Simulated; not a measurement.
**RaF2 (fluorite structure)**

**The experiment.** The Crystallography Open Database holds a cell as deposited of cubic RaF2 (space group Fm-3m), temperature not stated (1963): a = 6.368 Å, 21.52 Å³/atom.

Computed with an electronic-structure code (plane waves, PAW, 600 eV cutoff): PBE, scalar-relativistic, no spin polarisation, 10×10×10 k-mesh, Gaussian smearing of 0.05 eV; PAW files: the program's generated set soft_2.

```yaml
crystal:
  lattice:
    - [0.00000, 3.22110, 3.22110]
    - [3.22110, 0.00000, 3.22110]
    - [3.22110, 3.22110, 0.00000]
  atoms:
    - { symbol: Ra, position: [0.00000, 0.00000, 0.00000] }
    - { symbol: F, position: [0.25000, 0.25000, 0.25000] }
    - { symbol: F, position: [0.75000, 0.75000, 0.75000] }
```

The start was a prototype's sites filled with these elements; the Crystallography Open Database holds the compound in this structure.

The geometry was relaxed with PBE and stays fixed; the gap of the first row includes a band path, the others are on their meshes. A negative pressure means that the level wants a smaller cell.

```
                       level    k-mesh  gap (eV)  P (GPa)  rough cost (core-min)
                         PBE  10×10×10      5.94      0.0                      –
                      r²SCAN  10×10×10      6.54     -1.3                    0.6
PBE with spin–orbit coupling  10×10×10      5.80     -0.1                    1.7
                      PBEsol  10×10×10      5.84     -2.6                    0.4
```

(1) What do the gap and the pressure become under LDA (10×10×10)?

Answer:

(1) Gap 5.61 eV, pressure -5.0 GPa; cost of the order of 23 core-seconds.

**Reading the ladder.**

To first order a pressure P at this geometry moves the equilibrium volume by ΔV/V ≈ P/B0, with B0 = 49 GPa from PBE's equation of state: r²SCAN −1.26/49.2 = −2.6 %, about 21.7 Å³/atom; PBEsol −2.61/49.2 = −5.3 %, about 21.1 Å³/atom; LDA −5.03/49.2 = −10.2 %, about 20.0 Å³/atom (from 22.28). These are estimates, not relaxations, and those over 6 % overshoot where the cell shrinks, since it stiffens.

The database's cell has 21.52 Å³/atom; among these estimates r²SCAN comes closest.

The pressures rise from LDA over PBEsol to PBE. The gradient terms favour an uneven density and so weaken the binding; PBEsol's are smaller than PBE's, and LDA has none.

Spin–orbit coupling narrows the gap on the mesh by 0.15 eV: it mixes and splits the levels near the band edges, and the outer parts move into the gap.

**Against experiment.** PBE gives 6.442 Å and 22.28 Å³/atom, +3.5 % in volume (+1.2 % in length) from the database's cell. PBE usually overestimates volumes by a few per cent. The static lattice also lacks zero-point motion and thermal expansion, roughly 1.1 to 2.8 % in volume at 300 K (room temperature assumed) by Grüneisen's rule, γ·3k_BT/(B0·V0) with γ of 1 to 2.5, so its own overestimate is larger than the figure. Spin–orbit coupling, left out, also moves the volume of such heavy elements' compounds.

Semilocal functionals underestimate band gaps, commonly by a third or more.

Pressures are a third of the stress tensor's trace; costs are rough, on shared cores.
